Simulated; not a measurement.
InSbO₄ (Cmmm) at 2 levels of theory

One geometry, relaxed with PBE; plane waves with PAW potentials, scalar-relativistic. No spin polarisation. Gaps are the least over mesh and band path; pressure is positive in compression.

```
In Sb O
1.0
     3.36697   -3.54348    0.00000
     3.36697    3.54348    0.00000
     0.00000    0.00000    3.22732
In Sb O
1 1 4
Direct
  0.50000 0.50000 0.00000
  0.00000 0.00000 0.50000
  0.29307 0.29307 0.50000
  0.70693 0.70693 0.50000
  0.81787 0.18213 0.00000
  0.18213 0.81787 0.00000
```

```tsv
level	cutoff (eV)	k mesh	gap (eV)	pressure (GPa)
PBE	420	8×8×12	0.40	0.0
```

Problem. What comes out on the same cell with r2SCAN?

Solution.
```
 level  cutoff (eV)  k mesh  gap (eV)  pressure (GPa)
r2SCAN          500  8×8×12      1.00            -7.4
```

Spin-orbit coupling matters for the bands of heavy elements and is left out.

The structure comes from a generated guess; another structure or a mixture of phases may lie lower.

Wall time of the runs with 6 atoms in the input, where recorded: PBE cell relaxation, 7.1 s; PBE single point, 28 s; r2SCAN single point, 34 s. They ran on 4 threads of Intel Xeon 6975P-C (Granite Rapids). This isn't a like-for-like benchmark. The hosts were shared, and the program was a development build.
